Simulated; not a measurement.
## Si started on a N site in zincblende GaN, 64 atoms, charge 0

All numbers come from an electronic-structure code (PAW, plane waves, no spin–orbit coupling) at the single k point (¼, ¼, ¼) without its symmetry partners. The atoms were relaxed with PBEsol in a fixed cell; other functionals are single points on those atoms unless said otherwise. The valence top and gap of the host come from its small cell on a dense mesh, with the band extrema sought between the mesh points, lined up by the mean potential, PBEsol gap 1.70 eV, HSE06 gap 3.00 eV.

Cell: a = 8.996 Å, b = 8.996 Å, c = 8.996 Å, α = 90.00°, β = 90.00°, γ = 90.00°.

Nearest atoms after relaxation, from the placed atom (for vacancies from the middle of the vacant sites): Ga at 2.20 Å, Ga at 2.21 Å, Ga at 2.22 Å, Ga at 2.27 Å, N at 3.21 Å, N at 3.22 Å, N at 3.25 Å, N at 3.25 Å.

Chemical potentials μ are those of reference phases of the elements at zero temperature by the same functional (the usual solids, diamond for C, grey Sn, and the molecules H2, N2, O2, F2, Cl2, Br2 and S8).

```tsv
functional	E(defect) − E(host) − Σ nμ + q·E_VBM (eV)	monopole (eV)	alignment (eV)	formation energy at E_F = VBM (eV)	moment (μB)	wall time, shared host
PBEsol	5.70	0.00	0.00	5.70	1.0	9.7 s on NVIDIA GB300 (relaxation)
HSE06	6.12	0.00	0.00	6.12	1.0	45 s on NVIDIA GB300
```

HSE06 one-electron levels near the gap (the ten most localised at most), from the host's valence top:

```tsv
level (eV)	spin	filling	atoms sharing it	element of the atom with most weight
-0.19	up	1.00	36.1	spread
-0.18	up	1.00	36.8	spread
-0.17	down	1.00	37.0	spread
-0.15	down	1.00	37.4	spread
0.74	up	1.00	7.6	Si
0.82	up	1.00	8.8	Si
0.89	down	1.00	6.8	Si
1.03	up	1.00	8.2	Si
1.19	down	1.00	8.0	Si
2.23	down	0.00	6.9	Si
```

All elements are taken at their own reference at once; growth conditions shift these energies, within the limits that competing phases set.

One k point and a cell of this size can leave errors of several tenths of an eV in such numbers.
